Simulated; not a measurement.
# Equation of state of nickel, simple cubic

Method: DFT, RPBE, plane waves (420 eV) with PAW, scalar-relativistic. (PAW data from PBE, frozen cores regenerated.)

The cell is scaled uniformly from the relaxed one, with fractional coordinates and shape fixed. Energies are extrapolated to zero smearing, pressures are those at the given smearing. Magnetic state: ferromagnetic.

```tsv
V (Å³/atom)	E − E₀ (meV/atom)	P (GPa)	sphere moment (μB)
11.495	93.0	21.81	0.43
12.017	38.0	12.74	0.48
12.540	9.2	5.73	0.56
13.062	0.0	0.38	0.67
13.585	6.6	-3.99	0.73
14.107	25.5	-7.27	0.82
14.630	54.0	-10.09	0.85
```

Question: Fit a third-order Birch-Murnaghan equation.

Answer: V₀ = 13.08 Å³/atom, B₀ = 119 GPa, B₀′ = 5.2.

Time and hardware: 7 timed runs behind this (RPBE equation of state) needed 2.4 to 5 s of wall time each (median 2.8 s), on 2 threads (processor not recorded). The program was a development build.
